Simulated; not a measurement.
A trial cell of TeO, before relaxation:

```xyz
8
Lattice="2.1902 -6.6057 0.0000 2.1902 6.6057 0.0000 0.0000 0.0000 6.4572" Properties=species:S:1:pos:R:3 pbc="T T T"
Te    2.1902    0.6266    1.6143
Te    2.1902   -0.6266    4.8429
Te    2.1902    2.9772    4.8429
Te    2.1902   -2.9772    1.6143
O     2.1902    5.2972    2.8667
O     2.1902   -5.2972    3.5905
O     2.1902    5.2972    0.3619
O     2.1902   -5.2972    6.0953
```

The calculation used an electronic-structure code, DFT PBE, scalar-relativistic, plane waves, PAW. Cutoff 420 eV, Gaussian smearing, Γ-centred meshes. Cell and atoms relax first on a coarse mesh, the cell is then made exact in the group found at 0.06 to 0.08 Å, and last on a converged mesh; the steps can't lower the symmetry of their start. No spin polarisation.

A guess keeps its type if space group and coordination stay and the shape of the cell changes little (axis ratios within about 15 %, angles within 6°); the volume may change.

**Question.** Will the relaxed cell still be of the starting type?

**Answer.** It doesn't keep its type. The symmetry stays Cmcm (No. 63). The volume per atom grows by 12.0 %, from 23.4 to 26.2 Å³. The shortest distance goes from 2.50 Å (O–O) to 1.97 Å (Te–O). Counting neighbours within 15 % of an atom's shortest distance, the start has O 2, Te 6/10 and the end O 1, Te 2. In detail, at the end around Te on its first site lie 2 Te at 2.89 Å; around Te on its second site lie 2 O at 1.97 Å and 4 O at 2.31 Å; around O lie 1 Te at 1.97 Å and 2 Te at 2.31 Å.

```xyz
8
Lattice="1.9213 -10.5300 0.0000 1.9213 10.5300 0.0000 0.0000 0.0000 5.1724" Properties=species:S:1:pos:R:3 pbc="T T T"
Te    1.9213    0.6434    1.2931
Te    1.9213   -0.6434    3.8793
Te    1.9213    4.6162    3.8793
Te    1.9213   -4.6162    1.2931
O     1.9213    6.0875    2.5624
O     1.9213   -6.0875    2.6100
O     1.9213    6.0875    0.0238
O     1.9213   -6.0875    5.1486
```

The last run used an 8×8×6 mesh (in the run's order of axes) for its 8-atom cell and Gaussian smearing of 0.10 eV. No dispersion correction is applied, so the spacing and binding between layers, chains or molecules are poorly described. These runs have no spin–orbit coupling, which can matter for Te. Symmetry constrained the relaxation, so the result can be a saddle point.

In counts of neighbours, a slash parts the counts of unlike sites.

Cost: of two of the runs behind this (inputs of 8 atoms; 1 unconverged or failed), the shorter lasted 5.8 min of wall time and the longer 7.4 min, on 1 to 4 threads of Arm Neoverse N1. Launch command of the longer: `dft run input.yaml --threads 4 --pin off --max-ram 10240MiB --backend cpu --events-out ev --progress --plain --runs-dir out`. The hosts were shared with other jobs. The program was a development build.
